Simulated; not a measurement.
**An added Al started as a split pair with an O atom in corundum Al2O3, 121 atoms, charge +3**

All numbers come from an electronic-structure code (PAW, plane waves, no spin–orbit coupling) at the single k point (¼, ¼, ¼) without its symmetry partners. The atoms were relaxed with PBEsol in a fixed cell; other functionals are single points on those atoms unless said otherwise. The valence top and gap of the host come from its small cell on a dense mesh, with the band extrema sought between the mesh points, lined up by the mean potential, PBEsol gap 6.03 eV, HSE06 gap 7.99 eV. The charge correction uses an assumed dielectric constant of 10.

Cell: a = 9.548 Å, b = 9.548 Å, c = 13.014 Å, α = 90.00°, β = 90.00°, γ = 120.00°.

Nearest atoms after relaxation, from the placed atom (for vacancies from the middle of the vacant sites): O at 1.73 Å, O at 1.73 Å, O at 1.73 Å, O at 2.22 Å, O at 2.22 Å, O at 2.22 Å, Al at 2.48 Å, Al at 2.81 Å.

Chemical potentials μ are those of reference phases of the elements at zero temperature by the same functional (the usual solids, diamond for C, grey Sn, and the molecules H2, N2, O2, F2, Cl2, Br2 and S8).

| functional | E(defect) − E(host) − Σ nμ + q·E_VBM (eV) | monopole (eV) | alignment (eV) | formation energy at E_F = VBM (eV) | moment (μB) | wall time, shared host |
| --- | --- | --- | --- | --- | --- | --- |
| PBEsol | -6.74 | 1.74 | 0.12 | -4.88 | 0 (no spin) | 15 s on NVIDIA GB200 (relaxation) |
| HSE06 | -10.24 | 1.74 | 0.13 | -8.37 | 0 (no spin) | 22 s on NVIDIA GB200 |

HSE06 one-electron levels near the gap (the ten most localised at most), from the host's valence top, not corrected for the charge's images:

| level (eV) | spin | filling | atoms sharing it | element of the atom with most weight |
| --- | --- | --- | --- | --- |
| -0.20 | both | 2.00 | 46.0 | spread |
| -0.18 | both | 2.00 | 38.9 | spread |
| -0.15 | both | 2.00 | 48.5 | spread |
| -0.13 | both | 2.00 | 39.9 | spread |
| -0.10 | both | 2.00 | 40.6 | spread |
| -0.06 | both | 2.00 | 47.8 | spread |
| 0.03 | both | 2.00 | 41.1 | spread |
| 0.16 | both | 2.00 | 11.9 | O |
| 0.22 | both | 2.00 | 11.4 | O |
| 0.23 | both | 2.00 | 12.8 | O |

All elements are taken at their own reference at once; growth conditions shift these energies, within the limits that competing phases set.

One k point and a cell of this size can leave errors of several tenths of an eV in such numbers.
